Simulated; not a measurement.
All numbers below come from DFT PBE, scalar-relativistic, plane waves, PAW. All cells share a 420 eV cutoff and Γ-centred k meshes spaced at most about 0.3 Å⁻¹ (2π included). No spin polarisation.

These are static total energies at zero pressure.

Two relaxed structures of Be2CdTe3:

A.

```
Be Cd Te
1.0
    -2.08494    6.30831    3.02312
     2.08494   -6.30831    3.02312
     2.08494    6.30831   -3.02312
Be Cd Te
2 1 3
Direct
  0.67085 0.99964 0.67121
  0.32843 0.99964 0.32879
  0.99320 0.99320 0.00000
  0.90971 0.72491 0.18480
  0.54012 0.72491 0.81520
  0.30770 0.80770 0.50000
```

B.

```
Be Cd Te
1.0
     6.30712   -3.64833    0.00000
     6.30712    3.64833    0.00000
     0.00000    0.00000    6.89270
Be Cd Te
4 2 6
Direct
  0.48718 0.16876 0.49964
  0.16876 0.48718 0.99964
  0.51282 0.83124 0.99964
  0.83124 0.51282 0.49964
  0.82554 0.17446 0.00017
  0.17446 0.82554 0.50018
  0.46318 0.16372 0.14029
  0.83628 0.53682 0.14029
  0.20716 0.79284 0.08997
  0.16372 0.46318 0.64029
  0.53682 0.83628 0.64029
  0.79284 0.20716 0.58996
```

Question: Which form is favoured at zero pressure, and by what margin per atom?

Answer: B is lower, by 10 meV/atom. A has Be and Cd ordered on zinc blende sites, space group Imm2 (No. 44), 26.5 Å³/atom and a gap of 1.76 eV on its mesh; B has Be and Cd ordered on wurtzite sites, space group Cmc2_1 (No. 36), 26.4 Å³/atom and a gap of 1.95 eV. In A, Be has 4 Te at 2.45–2.50 Å; Cd has 4 Te at 2.82–2.84 Å; around Te on a site of symmetry m lie 3 Be at 2.46–2.50 Å and 1 Cd at 2.84 Å; 1 more site not described. In B, around Be lie 4 Te at 2.46–2.48 Å; Cd is surrounded by 4 Te at 2.84–2.85 Å; Te on a site of symmetry 1 has 3 Be at 2.46–2.48 Å and 1 Cd at 2.85 Å; 1 more site not described. Both come from invented guesses.

These runs have no spin–orbit coupling, which can matter for Te. Kohn–Sham gaps at this level usually fall short of measured ones. The missing spin–orbit coupling can work the other way here. Cells relaxed within their symmetry can be saddle points.
